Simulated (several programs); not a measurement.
CaTiO3 (cubic perovskite): methods side by side

CaTiO3 built on the cubic perovskite prototype, relaxed with r2SCAN in the unnamed code, was computed with several methods. It is cubic, Pm-3m (No. 221); conventional cell a = 3.852 Å, 11.43 Å³ an atom. Ca is surrounded by 12 O at 2.72 Å; Ti is surrounded by 6 O at 1.93 Å; O is surrounded by 2 Ti at 1.93 Å and 4 Ca at 2.72 Å. No spin polarisation and no zero-point or thermal motion; the cell was built from a prototype and may be hypothetical.

```cif
data_structure
_symmetry_space_group_name_H-M 'Pm-3m'
_symmetry_Int_Tables_number 221
_cell_length_a 3.8520
_cell_length_b 3.8520
_cell_length_c 3.8520
_cell_angle_alpha 90.000
_cell_angle_beta 90.000
_cell_angle_gamma 90.000
_cell_volume 57.16
loop_
_atom_site_label
_atom_site_type_symbol
_atom_site_symmetry_multiplicity
_atom_site_Wyckoff_symbol
_atom_site_fract_x
_atom_site_fract_y
_atom_site_fract_z
_atom_site_occupancy
Ca1 Ca 1 a 0.00000 0.00000 0.00000 1
Ti1 Ti 1 b 0.50000 0.50000 0.50000 1
O1 O 3 c 0.50000 0.50000 0.00000 1
```

Gaps and times are for a single point on this cell; volume and bulk modulus come from each method's own relaxation or energy curve at fixed shape. Times are rough, from shared hosts (AMD EPYC 7R13 Processor; Arm Neoverse V1; Intel Xeon CPU @ 2.60GHz), and each method has its own mesh and cell size. Gaps from k meshes are read at a limited set of points (mesh, symmetry points, PBE's band edges), so each method's own least gap may be somewhat smaller. Minimal bases can be far off for gaps. Times of the plane-wave ladder aren't listed, since it ran on unlike processors and cards. d marks a direct gap, i an indirect one (no mark: not told apart), a dash a value that wasn't computed or didn't pass its checks.

```csv
method,kind,gap (eV),own volume (Å³/atom),bulk modulus (GPa),atoms computed,processor time
PBEsol,semilocal,–,11.33,–,5,–
light PBE (260 eV and a coarse mesh),light plane-wave,2.05 i,–,–,5,1.2 s
LDA,semilocal,1.82 i,11.01,–,5,–
PBE,semilocal,1.93 i,11.70,176,5,–
r2SCAN,semilocal,2.32 i,11.43,195,5,–
PBE/SZV (CP2K),small basis,1.35 i,12.22,172,5,–
HSE06,hybrid,3.39 i,–,–,5,–
DDH-PBE0,hybrid,3.32 i,–,–,5,–
PBE/DZVP (CP2K),small basis,1.84 i,11.75,177,5,–
PBE0,hybrid,4.14 i,–,–,5,–
Hartree-Fock,exact exchange,12.37 i,–,–,5,–
```

Against HSE06 (3.39 eV) and with closed or daggered gaps left aside, the nearest gap at the points sampled is that of DDH-PBE0 (-0.07 eV) and the farthest that of Hartree-Fock (+8.98 eV). HSE06 is only a yardstick of convenience, and nearness to it can be luck.

Volumes against r2SCAN's: PBEsol -0.9 %, LDA -3.7 %, PBE +2.4 %, PBE/SZV (CP2K) +6.9 %, PBE/DZVP (CP2K) +2.8 %.
